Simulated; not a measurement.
Theory: DFT PBE, scalar-relativistic, plane waves, PAW, and for the lanthanide a 4f-in-core norm-conserving potential. All cells share a 690 eV cutoff and Γ-centred k meshes spaced at most about 0.3 Å⁻¹ (about 0.25 or finer for metals, 2π included). Cells run with spin keep no moment; the others have no spin polarisation.

The zero of energy is the elements' standard structures at the same level; no fitted shifts are applied.

All energies are static (0 K, no zero-point motion). Larger cells and other orderings weren't all tried, so the list isn't exhaustive. Weakly bound directions are ill-defined at this level, which has no dispersion term. The reference form of Se is held partly by dispersion forces, which this level lacks.

A search for HoNbSe3 gave 4 distinct relaxed structures. Coordination counts Se atoms around Ho and Nb (those within 1.25 times the shortest such distance or 1.15 times the sum of covalent radii, 1.27 where that leaves under three; a plus sign parts nearer from farther groups). Cells relaxed within their symmetry can be saddle points.

Q: Which structure of HoNbSe3 came out lowest?

A: The one with space group P4mm (No. 99), reached from: PrBPt3 type (P4mm). It has a = 4.870 Å, c = 6.577 Å, 31.2 Å³/atom, no gap on the mesh. Around Ho lie 4 Se at 2.82 Å and 4 Nb at 3.48 Å; Nb has 1 Se at 2.35 Å, 4 Se at 2.61 Å and 4 Ho at 3.48 Å; Se on a site of symmetry 2mm is surrounded by 2 Nb at 2.61 Å and 2 Ho at 2.82 Å; Se on a site of symmetry 4mm has 1 Nb at 2.35 Å. Its energy over the elements is −0.86 eV/atom. A negative formation energy is needed for stability but isn't enough: competing phases decide. An observed structure of this formula, if there is one, may be missing.

```xyz
5
Lattice="4.8700 0.0000 0.0000 0.0000 4.8700 0.0000 0.0000 0.0000 6.5771" Properties=species:S:1:pos:R:3 pbc="T T T"
Ho    0.0000    0.0000    5.2579
Nb    2.4350    2.4350    4.7757
Se    0.0000    2.4350    3.8277
Se    2.4350    2.4350    0.5465
Se    2.4350    0.0000    3.8277
```

Q: How much higher is the Pm-3m structure with 25.2 Å³/atom and coordination Ho 12, Nb 6 (reached from: RbGeI3 type (Pm-3m))?

A: 282 meV/atom. It has the cubic perovskite type. It has no gap on its mesh.

Q: How much higher is the P6mm structure with 29.8 Å³/atom and coordination Ho 1+6, Nb 1+6 (reached from: random cell)?

A: 0.63 eV/atom. It has no gap on its mesh.

Some structure types and database cells were kept out of the candidates from the start, so a known form may be missing.

The lanthanide is trivalent by construction, without f bands, f moments or other valences. The reference runs of the other elements, and any phases without the lanthanide, used 420 eV, which shifts energies against them by under 10 meV/atom. The lanthanide's reference is the lowest of its hcp, dhcp and fcc cells.
